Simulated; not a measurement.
Charge transition levels of V started on a Si site in diamond Si

Supercell of 64 atoms (a = 10.866 Å, b = 10.866 Å, c = 10.866 Å, α = 90.00°, β = 90.00°, γ = 90.00°), the single k point (¼, ¼, ¼) without its symmetry partners, the program with PAW and plane waves, without spin–orbit coupling. Each charge state was relaxed with PBEsol; where several starts ran, each row takes the lowest. The valence top and gap of the host come from its small cell on a dense mesh, with the band extrema sought between the mesh points, lined up by the mean potential. Energies hold the monopole and alignment terms (assumed dielectric constant 11.7) and put the Fermi level at the host's valence top.

PBEsol (host gap 0.46 eV):

```tsv
charge	energy less that of q = +1 (eV)	moment (μB)	nearest atoms to the placed atom or the middle of the vacant sites (Å)
+1	0.000	0 (no spin)	Si 2.35, Si 2.35, Si 2.35, Si 2.62
0	-0.022	1.0	Si 2.39, Si 2.39, Si 2.39, Si 2.46
−1	0.111	2.0	Si 2.39, Si 2.39, Si 2.39, Si 2.42
```

Problem. Where do the PBEsol transition levels lie? A level (q/q′) is [E(q′) − E(q)]/(q − q′).

Solution. Among the charges computed, from the valence top: (+1/0) at -0.02 eV, below the gap; (0/−1) at 0.13 eV.

A level within a few tenths of an eV of an edge may be shallow, or near the edge only because that functional's gap is too small. A cell of this size at one k point can't place a shallow carrier.

A level outside the gap means that one of its two charge states isn't stable for a Fermi level in the gap, in this cell.

Among the charges computed, the neutral and negative states are the candidates for a Fermi level in the gap, with a tentative acceptor level at 0.13 eV. The moments of 1.0 and 2.0 μB fit the usual picture of a substitutional 3d metal. Four of vanadium's five valence electrons serve the bonds to silicon, and the remainder enters a largely nonbonding e doublet. The electron added in the negative state then probably occupies the other e orbital with parallel spin, as exchange favours. The same picture would make the positive state d⁰, but its zero moment was imposed and can't confirm this.

The one longer V–Si distance, most marked at 2.62 Å in the positive state, is not what a Jahn–Teller effect in the e doublet would give, since that couples to tetragonal distortions, which keep the four bonds equal. The lone k point singles out one ⟨111⟩ direction and may cause the inequality, though a genuine off-centre shift remains possible. Nothing here shows that vanadium prefers this site to the interstitial one.

Wall times: PBEsol single point (4 runs), 1.6 to 18 s each on 7 to 8 threads, plus one NVIDIA GB300 GPU for 2 of the runs; PBEsol relaxation (3 runs, 64 atoms), 8.9 s to 2.8 min each on 7 to 8 threads, plus one NVIDIA GB300 GPU for one of the runs. They ran on 7 to 8 threads of Arm Neoverse V2 (where recorded), plus one NVIDIA GB300 GPU for 3 of the runs. Each time covers all that its run computed. Some machines were shared, so the times are rough. The program was a development build.
